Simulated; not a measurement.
This guess for KCu₄I is about to be relaxed.

```cif
data_structure
_symmetry_space_group_name_H-M 'Cmmm'
_symmetry_Int_Tables_number 65
_cell_length_a 6.0182
_cell_length_b 9.5045
_cell_length_c 4.5589
_cell_angle_alpha 90.000
_cell_angle_beta 90.000
_cell_angle_gamma 90.000
_cell_volume 260.77
loop_
_atom_site_label
_atom_site_type_symbol
_atom_site_symmetry_multiplicity
_atom_site_Wyckoff_symbol
_atom_site_fract_x
_atom_site_fract_y
_atom_site_fract_z
_atom_site_occupancy
K1 K 2 a 0.00000 0.00000 0.00000 1
Cu1 Cu 4 i 0.50000 0.15755 0.00000 1
Cu2 Cu 4 f 0.25000 0.75000 0.50000 1
I1 I 2 c 0.50000 0.00000 0.50000 1
```

Theory: DFT PBE, scalar-relativistic, plane waves, PAW. Cutoff 420 eV, Gaussian smearing, Γ-centred meshes. Cell and atoms relax first on a coarse mesh, the cell is then made exact in the group found at 0.06 to 0.08 Å, and last on a converged mesh; the steps can't lower the symmetry of their start. Collinear spin, starting moments Cu 1.0 (×4) μB; the moments died out early, so the last step has no spin.

A guess keeps its type if space group and coordination stay and the shape of the cell changes little (axis ratios within about 15 %, angles within 6°); the volume may change.

Question: Does this structure survive the relaxation?

Answer: It doesn't keep its type. The symmetry stays Cmmm (No. 65). The volume per atom grows by 5.2 %, from 21.7 to 22.9 Å³. The shortest distance goes from 2.73 Å (Cu–I) to 2.46 Å (Cu–Cu). Counting neighbours within 15 % of an atom's shortest distance, the start has Cu 7/8, I 8, K 14 and the end Cu 6, I 12, K 6. In detail, at the end K is surrounded by 4 I at 3.27 Å, 2 Cu at 3.42 Å, 12 Cu at 3.91–4.07 Å and 2 K at 4.30 Å; Cu on a site of symmetry m2m is surrounded by 6 Cu at 2.49 Å, 1 K at 3.42 Å and 2 I at 3.72 Å; around I lie 4 K at 3.27 Å, 4 Cu at 3.46 Å and 4 Cu at 3.72 Å; 1 more site not described.

```cif
data_structure
_symmetry_space_group_name_H-M 'Cmmm'
_symmetry_Int_Tables_number 65
_cell_length_a 4.9278
_cell_length_b 12.9274
_cell_length_c 4.3044
_cell_angle_alpha 90.000
_cell_angle_beta 90.000
_cell_angle_gamma 90.000
_cell_volume 274.20
loop_
_atom_site_label
_atom_site_type_symbol
_atom_site_symmetry_multiplicity
_atom_site_Wyckoff_symbol
_atom_site_fract_x
_atom_site_fract_y
_atom_site_fract_z
_atom_site_occupancy
K1 K 2 a 0.00000 0.00000 0.00000 1
Cu1 Cu 4 i 0.50000 0.23507 0.00000 1
Cu2 Cu 4 f 0.75000 0.25000 0.50000 1
I1 I 2 c 0.50000 0.00000 0.50000 1
```

The zero of energy is the elements' standard structures at the same level; no fitted shifts are applied.

Question: At what energy does it end?

Answer: −0.01 eV/atom. The formation energy is too near zero to say whether this cell lies below the elements.

The last run used an 8×8×8 mesh for its 6-atom cell and Gaussian smearing of 0.10 eV. For metals, differences of a few meV/atom aren't resolved. These runs have no spin–orbit coupling, which can matter for I. No Hubbard U is applied to the 3d shell of Cu. The reference form of I is held partly by dispersion forces, which this level lacks. A later test with randomly moved atoms led to a structure 40 meV/atom lower, so this end is a saddle point or a shallow minimum. Another cell of the same search, in Cm, lies 40 meV/atom lower, so this cell isn't the stable form at this level.

In counts of neighbours, a slash parts the counts of unlike sites.

Cost: 3 of the runs behind this (PBE cell relaxation; inputs of 6 atoms) needed 4.4 to 6.3 min of wall time each, on 1 to 4 threads of Arm Neoverse V1. Launch command of the longest: `dft run input.yaml --threads 1 --pin off --max-ram 2560MiB --backend cpu --events-out ev --progress --plain --runs-dir out`. The hosts were shared, so the times are rough. The program was a development build.
